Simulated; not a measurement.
## Polymorphs and borrowed structures of CaPtCl6

CaPtCl6 was placed in 6 structures, borrowed from other compounds or built from prototypes, and relaxed with PBEsol and then r2SCAN+rVV10 in a PAW code, symmetry kept. Energies are static, from a final single point; gaps are the least over its mesh and special points. No spin polarisation and no zero-point or thermal terms; whether a cell exists isn't addressed.

```json
{"start": "LiVF6 type (No. 225)", "ends in": "Fm-3m", "volume (Å³/atom)": "31.51", "energy, r2SCAN+rVV10 (meV/atom)": "202", "gap, r2SCAN+rVV10 (eV)": "1.57", "shaken (PBEsol)": "falls 150 meV"}
{"start": "MgZrF6 type (No. 225)", "ends in": "Fm-3m", "volume (Å³/atom)": "31.51", "energy, r2SCAN+rVV10 (meV/atom)": "202", "gap, r2SCAN+rVV10 (eV)": "1.57", "shaken (PBEsol)": "falls 150 meV"}
{"start": "LaAlH6 type (No. 166)", "ends in": "R-3m", "volume (Å³/atom)": "29.08", "energy, r2SCAN+rVV10 (meV/atom)": "20", "gap, r2SCAN+rVV10 (eV)": "2.07", "shaken (PBEsol)": "falls 5 meV"}
{"start": "MgTiF6 type (No. 148)", "ends in": "R-3", "volume (Å³/atom)": "23.87", "energy, r2SCAN+rVV10 (meV/atom)": "13", "gap, r2SCAN+rVV10 (eV)": "1.94", "shaken (PBEsol)": "returns (8 atoms)"}
{"start": "MoWO6 type (No. 8)", "ends in": "Cm", "volume (Å³/atom)": "27.72", "energy, r2SCAN+rVV10 (meV/atom)": "301", "gap, r2SCAN+rVV10 (eV)": "metal", "shaken (PBEsol)": "falls 36 meV"}
{"start": "KCrF6 type (No. 148)", "ends in": "R-3", "volume (Å³/atom)": "26.19", "energy, r2SCAN+rVV10 (meV/atom)": "0", "gap, r2SCAN+rVV10 (eV)": "2.32", "shaken (PBEsol)": "returns (8 atoms)"}
```
Energies count from the lowest cell; the last column tells what a randomly displaced small cell does when relaxed without symmetry, which tests only the distortions that fit it.

Of the symmetric cells the lowest is the one started from KCrF6 type (No. 148), which ends in R-3 (No. 148), 13 meV an atom below the next (MgTiF6 type (No. 148)). With PBEsol some shaken cells land within 15 meV an atom of the lowest symmetric one. Other structures, not tried here, could lie lower.

The start from MgZrF6 type (No. 225) relaxes into the same structure as LiVF6 type (No. 225). The cells shaken are PBEsol's, whose volumes can differ from those tabled by ten per cent. The falls are PBEsol's, in meV an atom on the shaken cell's own mesh; a cell that falls isn't a minimum, and its place in the table may change once it distorts.

The cells in order of energy (the first three):
- KCrF6 type (No. 148): R-3, 26.19 Å³ an atom. Around Ca lie 6 Cl at 2.76 Å; around Pt lie 6 Cl at 2.34 Å; around Cl lie 1 Pt at 2.34 Å and 1 Ca at 2.76 Å.
- MgTiF6 type (No. 148): R-3, 23.87 Å³ an atom. Ca has 6 Cl at 2.77 Å; Pt has 6 Cl at 2.33 Å; Cl has 1 Pt at 2.33 Å and 1 Ca at 2.77 Å.
- LaAlH6 type (No. 166): R-3m, 29.08 Å³ an atom. Ca has 6 Cl at 2.76 Å; Pt has 6 Cl at 2.33 Å; Cl has 1 Pt at 2.33 Å and 1 Ca at 2.76 Å.

The lowest symmetric cell:
```yaml
crystal:
  lattice:
    - [5.17254, 2.98637, 2.26043]
    - [-5.17254, 2.98637, 2.26043]
    - [0.00000, -5.97273, 2.26043]
  atoms:
    - { symbol: Ca, position: [0.00000, 0.00000, 0.00000] }
    - { symbol: Pt, position: [0.50000, 0.50000, 0.50000] }
    - { symbol: Cl, position: [0.49202, 0.26749, 0.13105] }
    - { symbol: Cl, position: [0.26749, 0.13105, 0.49202] }
    - { symbol: Cl, position: [0.86895, 0.50798, 0.73251] }
    - { symbol: Cl, position: [0.73251, 0.86895, 0.50798] }
    - { symbol: Cl, position: [0.50798, 0.73251, 0.86895] }
    - { symbol: Cl, position: [0.13105, 0.49202, 0.26749] }
```

No spin-orbit coupling is included; it can move band edges with weight on the heavy atoms by tenths of an eV.

Wall times with 8 atoms in the input: r2SCAN+rVV10 single point (6 runs), 12 to 47 s each; PBEsol relaxation (12 runs), 7.3 s to 2.7 min each; r2SCAN+rVV10 relaxation (6 runs), 19 s to 4.2 min each. They ran on 4 threads of various Arm Neoverse processors. Launch command: `dft run input.yaml --threads 4 --pin off --max-ram 4608MiB --backend cpu --events-out ev --progress --plain --runs-dir out`. This isn't a like-for-like benchmark. The hosts were shared, so the times are rough. The program was a development build.
